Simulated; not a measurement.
**Calculated 39K NMR of the central transition for K3ZnH5**

Cell: a structure deposited in the COD, its atoms then relaxed with PBE in this cell.

Space group I4/mcm (No. 140); a = 7.5819, c = 11.1671 Å.

| site | Wyckoff | site symmetry | x | y | z |
| --- | --- | --- | --- | --- | --- |
| K1 | 8h | m.2m | 0.6797 | 0.1797 | 0.0000 |
| K5 | 4a | 422 | 0.0000 | 0.0000 | 0.2500 |
| Zn | 4b | -42m | 0.0000 | 0.5000 | 0.2500 |
| H9 | 4c | 4/m.. | 0.0000 | 0.0000 | 0.0000 |
| H11 | 16l | ..m | 0.1245 | 0.6245 | 0.1619 |

One atom of each set is listed; the run and its k-mesh use a cell of 18 atoms with edges of 7.74, 7.74, 7.74 Å.

Computed with an electronic-structure code: DFT, r2SCAN, plane waves and PAW, scalar-relativistic, 500 eV cutoff, Γ-centred 5×5×5 k-points, Fermi–Dirac smearing 0.02 eV.

39K has I = 3/2 and Q = 60.30 mb (Pyykkö 2018); at 14.1 T its Larmor frequency is ν₀ = 28.0 MHz. Only the quadrupole interaction is simulated: positions count from each site's isotropic chemical shift, and J coupling is left out, as are shift anisotropy and dipolar coupling, which fast spinning averages.

(1) What does the 39K spectrum (fast magic-angle spinning) show for each site?

Results:

(1) 

| site | first shell | C_Q (MHz) | η | P_Q (MHz) | δ_QIS (ppm) | breadth (kHz) |
| --- | --- | --- | --- | --- | --- | --- |
| K1 | 8 H at 2.77–2.96 Å | -1.97 | 0.34 | 2.01 | -128 | 8.29 |
| K5 | 10 H at 2.79–3.16 Å | -2.59 | 0.00 | 2.59 | -214 | 12.9 |

δ_QIS = −(ν_Q²/30ν₀²)[I(I+1) − 3/4](1 + η²/3) × 10⁶ ppm with ν_Q = 3|C_Q|/[2I(2I−1)]; it falls as 1/B₀² in ppm, and the breadth as 1/B₀ in kHz.

An axis of threefold or higher order runs through K5, so V_zz lies along it and η is zero.

Hardware: 1 thread of Intel Xeon 6975P-C (Granite Rapids) (x86_64; 16 cores open to the job, memory cap 2.5 GiB, no GPU), a shared host with a load of 0.3 a core. Wall time 29 s, CPU time 29 s, peak memory 1.7 GiB.
